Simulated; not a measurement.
Theory: DFT PBE, scalar-relativistic, plane waves, PAW. Settings: cutoff 420 eV, Γ-centred meshes spaced at most about 0.3 Å⁻¹, and about 0.25 Å⁻¹ or finer for metals (2π included), Gaussian smearing. No spin polarisation.

These are static total energies at zero pressure.

Compare these two cells of Te2As3, each relaxed at this level.

A.

Space group P4mm (No. 99). a = 4.129 Å, b = 4.129 Å, c = 8.391 Å, α = 90.00°, β = 90.00°, γ = 90.00°
```json
{"atom": "Te", "site": "1a", "symmetry": "4mm", "x": "0.0000", "y": "0.0000", "z": "0.6272"}
{"atom": "Te", "site": "1b", "symmetry": "4mm", "x": "0.5000", "y": "0.5000", "z": "0.5265"}
{"atom": "As", "site": "2c", "symmetry": "2mm.", "x": "0.5000", "y": "0.0000", "z": "0.9745"}
{"atom": "As", "site": "1a", "symmetry": "4mm", "x": "0.0000", "y": "0.0000", "z": "0.1674"}
```

B.

Space group P-4m2 (No. 115). a = 4.060 Å, b = 4.060 Å, c = 8.223 Å, α = 90.00°, β = 90.00°, γ = 90.00°
| atom | site | symmetry | x | y | z |
| --- | --- | --- | --- | --- | --- |
| Te | 2g | 2mm. | 0.5000 | 0.0000 | 0.3118 |
| As | 2g | 2mm. | 0.0000 | 0.5000 | 0.2184 |
| As | 1b | -4m2 | 0.5000 | 0.5000 | 0.0000 |

Question: Which would you expect to be lower, and how large is the difference?

Answer: A is lower, by 8 meV/atom. A has space group P4mm (No. 99), 28.6 Å³/atom and no gap on its mesh; B has space group P-4m2 (No. 115), 27.1 Å³/atom and no gap. Counting all near atoms (for each partner element, those within 1.25 times its shortest distance or 1.15 times the sum of covalent radii, where it is the nearest in units of that sum or under 1.3; a slash parts the counts of unlike sites), A has Te 4, As 4/6 and B has Te 6, As 6/8. Even the lower one lies +0.25 eV/atom against the reference forms of the elements (uncorrected), so neither is stable at this level. In A, Te on its first site has 4 Te at 3.04 Å; Te on its second site has 4 Te at 3.04 Å; As on a site of symmetry 2mm is surrounded by 2 As at 2.62 Å and 4 As at 2.92 Å; 1 more site not described. In B, Te has 4 As at 2.97 Å and 2 As at 3.27 Å; around As on a site of symmetry 2mm lie 2 As at 2.71 Å and 4 Te at 2.97 Å; As on a site of symmetry -4m2 has 4 As at 2.71 Å and 4 Te at 3.27 Å. Both come from invented guesses. The lowest form computed isn't among them: it has space group P-3m1 (No. 164), 28.4 Å³/atom and lies 194 meV/atom below the best shown.

The k mesh leaves some 4 meV/atom of noise in the energy of each metallic cell. No dispersion correction is applied, so the spacing and binding between layers, chains or molecules are poorly described (P4mm, P-4m2), and this can change margins and order among such cells. Spin–orbit coupling, which can matter for Te, is left out. In P4mm, P-4m2 an odd number of electrons in the primitive cell allows no gap without spin; a larger cell or a magnetic state could open one. Cells relaxed within their symmetry can be saddle points. Some types were kept out of the candidates beforehand, so the set may lack a known form.
